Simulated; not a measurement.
These are results of an electronic-structure code, DFT PBE, scalar-relativistic, plane waves, PAW, and for the lanthanide a 4f-in-core norm-conserving potential, not measurements. All cells share a 690 eV cutoff and Γ-centred k meshes spaced at most about 0.3 Å⁻¹ (about 0.25 or finer for metals, 2π included). No spin polarisation.

All energies are static (0 K, no zero-point motion).

**Question.** Order these relaxed structures of HoAlTe3 by energy, lowest first, with the energy over the lowest of them.
A. Space group P6/mmm (No. 191), hexagonal, a = 6.309 Å, c = 5.474 Å. Ho has 2 Al at 2.74 Å; Al is surrounded by 2 Ho at 2.74 Å and 6 Te at 3.15 Å; Te is surrounded by 2 Al at 3.15 Å and 4 Te at 3.15 Å.
B. Space group R-3m (No. 166), trigonal, a = 7.183 Å, c = 12.743 Å. Around Ho lie 6 Te at 2.97 Å; Al has 6 Te at 3.59 Å; Te has 2 Ho at 2.97 Å, 4 Te at 3.59 Å and 2 Al at 3.59 Å.

**Answer.** B (0 meV/atom), A (564 meV/atom). Counting Te atoms around Al and Ho (those within 1.25 times the shortest such distance or 1.15 times the sum of covalent radii, 1.27 where that leaves under three; the shortest distance is added where it exceeds 1.18 times the sum of covalent radii): B has Ho 6, Al 6 from 3.6 Å; A has Ho 12 from 4.2 Å, Al 6 from 3.2 Å. Both come from invented guesses. The lowest form computed isn't among them: it has space group Amm2 (No. 38), 39.0 Å³/atom and lies 228 meV/atom below the best shown.

Spin–orbit coupling, which can matter for Te, is left out. Cells relaxed within their symmetry can be saddle points. Some structure types and database cells were kept out of the candidates from the start, so a known form may be missing.

The lanthanide is trivalent by construction, without f bands, f moments or other valences.
